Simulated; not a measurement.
Relaxed sheet of LaTeCl:

```
CELL_PARAMETERS angstrom
4.48407 0.00000 0.00000
-2.24204 3.88332 0.00000
0.00000 0.00000 32.00000
ATOMIC_POSITIONS crystal
La 0.00000 0.00000 0.49806
Te 0.33333 0.66667 0.55127
Cl 0.66667 0.33333 0.45067
```

Computed with DFT PBE+D3(BJ), scalar-relativistic, plane waves, PAW. Settings: cutoff 420 eV, Γ-centred mesh 9×9×1 on the computed 3-atom cell, Gaussian smearing of 0.02 eV; no spin polarisation. The sheet is isolated along c (Coulomb cut-off).

Atoms relax at each strain; gaps are the least on the k mesh and, where one was run, the band path; stress is positive in compression. Unstrained, the thickness is 3.219 Å; its gap was read on the k mesh alone and doesn't compare with the rows, so it is left out.

Q: How does it respond to biaxial strain?

A: 
```tsv
strain (%)	ΔE (meV/cell)	σxx (N/m)	σyy (N/m)	gap	thickness (Å)
-4	65.5	1.61	1.61	1.87 eV	3.425
-2	16.2	0.76	0.76	2.13 eV	3.323
+2	14.0	-0.64	-0.64	2.50 eV	3.117
+4	55.5	-1.20	-1.20	2.58 eV	3.013
+7	163.9	-1.91	-1.91	2.51 eV	2.857
```

Spin-orbit coupling is left out, which matters for the bands of heavy elements. Empty f levels come out too low without a Hubbard U and can form the conduction band's edge or flat bands above it. The sheet is a generated trial structure of the 1T type, which may not exist.

The stresses at ±2 % give slopes of 35 (xx) and 35 N/m (yy), which are C11 + C12 and C22 + C12 of the sheet. The energy agrees: (ΔE₊ + ΔE₋)/(ε²·A) with A = 17.41 Å² is 69 N/m, against their sum of 70 N/m. Compression by 2 % costs more than stretching (16 against 14 meV), the usual anharmonicity of bonds.

Wall times with 3 atoms in the input, where recorded: PBE+D3(BJ) cell relaxation, 25 s; PBE+D3(BJ) relaxation (5 runs), 44 to 55 s each. They ran on 2 threads of Arm Neoverse V1. Launch command: `dft run input.yaml --threads 2 --pin off --max-ram 5632MiB --backend cpu --events-out ev --progress --plain --runs-dir out`. Each time covers all that its run computed. The hosts were shared, and the program was a development build.
